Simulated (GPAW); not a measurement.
Runs of GPAW 26.7.0 on PtS. Symmetry: P-6m2, No. 187, hexagonal system. The conventional cell has a = 3.529 Å, b = 3.529 Å, c = 3.444 Å, α = 90.00°, β = 90.00°, γ = 120.00°. Pt (site symmetry -6m2) is surrounded by 6 S at 2.67 Å. S (site symmetry -6m2) is surrounded by 6 Pt at 2.67 Å. The cell comes from a database or a generator and needn't be the stable form of this composition.

```csv
level,potentials or basis,spin,U,fixed moment (μB),gap on the mesh (eV),pressure (GPa),moment (μB)
r2SCAN+U,"GPAW PAW data sets (gpaw-data 1.2.1), pw","collinear, ferromagnetic start",Pt d U = 7 eV,2.0,-,4.8,2.00
PBEsol+U,"PAW data sets generated in the run's folder for this functional, pw","collinear, ferromagnetic start",Pt d U = 6 eV,-,none,-17.7,0.00
PBEsol+U,"PAW data sets generated in the run's folder for this functional, pw","collinear, zero start",Pt d U = 2 eV,-,none,(a),0.00
PBEsol+U,"PAW data sets generated in the run's folder for this functional, pw","collinear, ferromagnetic start",Pt d U = 6 eV,1.0,-,-13.1,1.00
```

Alike in all rows: task single point; cell as given; k mesh 6 × 6 × 6; cutoff (eV) 600; smearing gaussian 0.05 eV.

Task: Fill in the values left out.

Result: (a) -17.4.

Caveats: the total moment is fixed, so each spin has its own Fermi level (some runs); the PAW data sets were made with another functional, which shifts forces and pressure a little (some runs).

A k mesh can miss the band edges, and the runs leave out spin-orbit coupling on Pt.

A gap of «none» marks a metal or a gap under the smearing width.

Wall time of the runs with 2 atoms in the input: PBEsol+U single point (3 runs), 17 to 27 s each; r2SCAN+U single point, 61 s. They ran on one thread of AMD EPYC 9R45 (Zen 5). Each time covers all that its run computed. The hosts were shared, so the times are rough.
